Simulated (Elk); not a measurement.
Fractional nuclear charges stand for the mean of neighbouring elements (the virtual-crystal approximation); no such atom exists.

Elk 11.2.3 (with local patches), all-electron APW+lo, LDA, scalar-relativistic bands, R·Kmax = 7.5, lmax = 8, energies extrapolated to zero smearing, Fermi–Dirac smearing of 0.082 eV, spheres of 2.60 bohr, meshes bcc 14×14×14, fcc 13×13×13, hcp 13×13×7; all structures at 30.74 Å³/atom, hcp at c/a = 1.62. For eight real non-magnetic metals such differences agreed with a second LAPW code within 2 meV/atom on the same meshes, but the meshes themselves leave up to 10 meV/atom. N(EF) comes from the interpolated density of states. The volume was set, not relaxed.

```tsv
structure	E − E(bcc, no spin) (meV/atom)	N(EF), interpolated DOS (states/eV/atom)
bcc	0.0	2.25
fcc	-103.4	1.57
hcp	-108.4	1.87
```

Task: Which nuclear charge gives this table?

Result: Z = 38.91, between Sr and Y. This is the case that was computed; others weren't tested.

Time and hardware: 3 timed runs behind this took 15 to 41 s of wall time each, on one thread of Arm Neoverse N1. Launch command: `OMP_NUM_THREADS=1 elk`. The hosts were shared, so the times are rough.
